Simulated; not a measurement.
As, diamond: geometry optimisation

The calculation used DFT, r2SCAN, plane waves (500 eV) with PAW, scalar-relativistic. The PAW files were generated under PBE, with cores re-solved for the functional.

k-point mesh 9×9×9, Fermi-Dirac smearing 0.1 eV, no spin polarisation. Cell and atoms relax.

Starting structure:

```
As
1.0
     0.00000    2.91252    2.91252
     2.91252    0.00000    2.91252
     2.91252    2.91252    0.00000
As
2
Direct
  0.12500 0.12500 0.12500
  0.87500 0.87500 0.87500
```

The pressure at the start is 7.4 GPa. By how much does the volume change?

From 24.71 to 27.93 Å³ per atom, 13.0 %. The final cell has a = 6.068 Å.

How much energy does the relaxation gain?

68.2 meV per atom.

Path of the relaxation (the plane waves are chosen anew near the end, which can shift the energy a little):

```tsv
step	E − E(final) (meV/atom)	V (Å³/atom)	P (GPa)	max force (eV/Å)
0	68.19	24.706	7.42	0.000
1	0.61	27.715	0.38	0.000
2	0.39	27.897	0.05	0.000
3	0.39	27.925	0.00	0.000
4	0.00	27.925	0.01	0.000
```

The r2SCAN relaxation behind this (2 atoms in its input) needed 35 s (wall time) on one thread of Intel Xeon Platinum 8259CL (Skylake/Cascade Lake). Command: `dft run input.yaml --threads 1 --pin off --max-ram 3584MiB --backend cpu --events-out ev --progress --plain --runs-dir out`. The host was shared, and the program was a development build.
